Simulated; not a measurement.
Cr started on a Ba site in cubic perovskite BaTiO3, 40 atoms, charge +4

Level of theory: DFT, PBEsol, PAW, plane waves.

Command:

```sh
dft run in.yaml --threads 8 --pin off --max-ram 118750MiB --runs-dir r --events-out ev --progress --plain --backend cuda --devices 0, --max-vram 170GiB
```

The input less its lattice and atoms:

```yaml
crystal:
  symmetry: { detect: false }
kpoints:
  mp_grid: { grid: [1, 1, 1], shift: [0.25, 0.25, 0.25] }
hamiltonian:
  xc: pbesol
total_charge: 4
scf:
  occupations: { method: fermi_dirac, width: 0.01 }
relax:
  f_tol: 0.03
  max_steps: 80
  escape_saddle: false
  adjacent_minimum: "off"
output:
  forces: true
  eigenvalues: true
  populations: true
  charged_corrections: { epsilon: 300 }
```

Start:

```xyz
40
Lattice="7.9404 0.0000 0.0000 0.0000 7.9404 0.0000 0.0000 0.0000 7.9404" Properties=species:S:1:pos:R:3 pbc="T T T"
Ba    0.0363    0.0027    7.9210
Ba    7.9313    0.0187    3.9903
Ba    0.0147    3.9489    0.0090
Ba    0.0077    3.9444    3.9543
Ba    3.9961    7.9401    0.0133
Ba    4.0052    0.0372    3.9584
Ba    3.9138    3.9758    7.9209
Cr    3.9657    3.9544    3.9528
Ti    1.9899    1.9937    2.0128
Ti    1.9766    1.9904    5.9740
Ti    2.0103    5.9803    1.9693
Ti    2.0197    5.9476    5.9868
Ti    5.9519    1.9925    1.9512
Ti    5.9696    1.9897    5.9354
Ti    5.9664    5.9729    1.9399
Ti    5.9511    5.9418    5.9509
O     1.9643    1.9835    0.0328
O     1.9793    1.9777    3.9764
O     1.9798    5.9679    0.0335
O     2.0120    5.9380    3.9719
O     5.9116    1.9561    7.9363
O     5.9334    1.9979    3.9748
O     5.9783    5.9756    7.9326
O     5.9621    5.9529    3.9679
O     0.0039    2.0137    1.9501
O     7.9046    1.9818    5.9700
O     0.0194    5.9453    1.9671
O     0.0258    5.9149    5.9456
O     3.9801    1.9669    1.9926
O     3.9814    2.0059    5.9557
O     3.9961    5.9443    1.9582
O     3.9777    5.9816    5.9731
O     2.0052    0.0107    1.9616
O     1.9799    0.0128    5.9427
O     1.9819    3.9940    1.9639
O     1.9793    4.0077    5.9648
O     5.9270    7.9045    1.9710
O     5.9636    7.9377    5.9571
O     5.9301    3.9570    1.9960
O     5.9421    4.0266    5.9441
```

Steps:

```tsv
step	energy less the first (eV)	largest force component (eV/Å)
start	0.000	0.877
1	-0.988	1.287
2	-1.497	1.311
3	-2.061	2.194
4	-2.864	2.430
5	-3.713	1.831
6	-4.968	1.512
7	-5.984	0.725
8	-6.731	0.953
9	-6.823	0.215
10	-6.856	0.192
11	-6.869	0.107
12	-6.877	0.120
13	-6.881	0.093
14	-6.886	0.077
15	-6.891	0.087
16	-6.903	0.108
17	-6.906	0.068
18	-6.908	0.029
19	-6.908	0.029
```

A structure on the way, about -1.50 eV from the start:

```
Ba Cr Ti O
1.0
     7.94042    0.00000    0.00000
     0.00000    7.94042    0.00000
     0.00000    0.00000    7.94042
Ba Cr Ti O
7 1 8 24
Direct
  0.99884 0.00060 0.99846
  0.99893 0.00108 0.50097
  0.00565 0.50190 0.99992
  0.00087 0.50242 0.49914
  0.49821 0.00026 0.99970
  0.50062 0.99690 0.49991
  0.50141 0.49999 0.00007
  0.51248 0.49819 0.47530
  0.24941 0.24985 0.25132
  0.25162 0.25077 0.74830
  0.25274 0.74903 0.24936
  0.25320 0.74572 0.74915
  0.74795 0.25482 0.25082
  0.75025 0.25073 0.74670
  0.74771 0.75269 0.24919
  0.74783 0.74701 0.74968
  0.25559 0.25218 0.99919
  0.26410 0.26515 0.49824
  0.25397 0.74657 0.00136
  0.27224 0.73097 0.49885
  0.74249 0.25831 0.00262
  0.73228 0.27072 0.50191
  0.74811 0.74393 0.00209
  0.73314 0.73170 0.50155
  0.99834 0.25326 0.25393
  0.99721 0.25606 0.74655
  0.99979 0.74630 0.25737
  0.00123 0.74428 0.74383
  0.49928 0.26825 0.26614
  0.49985 0.26858 0.73108
  0.50084 0.73285 0.26593
  0.49996 0.74088 0.73821
  0.25224 0.99890 0.25616
  0.25547 0.00132 0.74420
  0.26905 0.49892 0.26579
  0.26480 0.50089 0.73525
  0.74771 0.99844 0.25368
  0.74553 0.00059 0.74674
  0.72602 0.50010 0.26796
  0.73534 0.50380 0.73723
```

End:

```
Ba Cr Ti O
1.0
     7.94042    0.00000    0.00000
     0.00000    7.94042    0.00000
     0.00000    0.00000    7.94042
Ba Cr Ti O
7 1 8 24
Cartesian
  7.9377 7.9363 7.7754
  7.9281 7.9296 4.0959
  7.9384 3.9634 7.8396
  7.9242 3.9592 4.0497
  3.9632 7.9369 7.8399
  3.9581 7.9253 4.0498
  3.9651 3.9655 7.6546
  3.9685 3.9675 2.7553
  1.8680 1.8688 1.9615
  1.9701 1.9701 5.8403
  1.8764 6.0552 1.9575
  1.9760 5.8599 5.8257
  6.0548 1.8767 1.9561
  5.8594 1.9775 5.8255
  6.0547 6.0554 1.9515
  5.8702 5.8713 5.8281
  2.0512 2.0532 0.1729
  1.9668 1.9684 3.9791
  2.0528 5.9075 0.1668
  1.9778 5.9825 3.9897
  5.9082 2.0526 0.1663
  5.9803 1.9798 3.9905
  5.9217 5.9218 0.1532
  6.0000 6.0011 3.9965
  7.9366 2.0545 2.0205
  0.0533 2.0125 5.9971
  0.0010 5.8777 2.0188
  0.0634 5.9743 5.9972
  3.9775 2.3011 2.2284
  3.9946 1.9768 5.9714
  3.9818 5.6520 2.2158
  4.0073 6.0088 5.9825
  2.0579 7.9381 2.0185
  2.0131 0.0552 5.9983
  2.3014 3.9787 2.2274
  1.9757 3.9965 5.9711
  5.8762 0.0018 2.0177
  5.9737 0.0633 5.9970
  5.6524 3.9820 2.2133
  6.0088 4.0080 5.9836
```

The calculation finished and met its thresholds.

Time: 14 s of wall time on one NVIDIA GB200 with 8 processor threads, on a host shared with other runs; peak host memory 1.7 GiB.

(1) How much energy did the relaxation gain, and which atom moved most?

The run had no spin, and a state with a moment may lie lower. The one k point has no symmetry partners, which can distort the end along one axis.

Results:

(1) 6.91 eV in 19 steps, from a start with small random displacements (the gain also holds any tilting of the ideal host); atom 8 (Cr) moved 1.20 Å, the median atom 0.12 Å (drift of the whole cell removed).
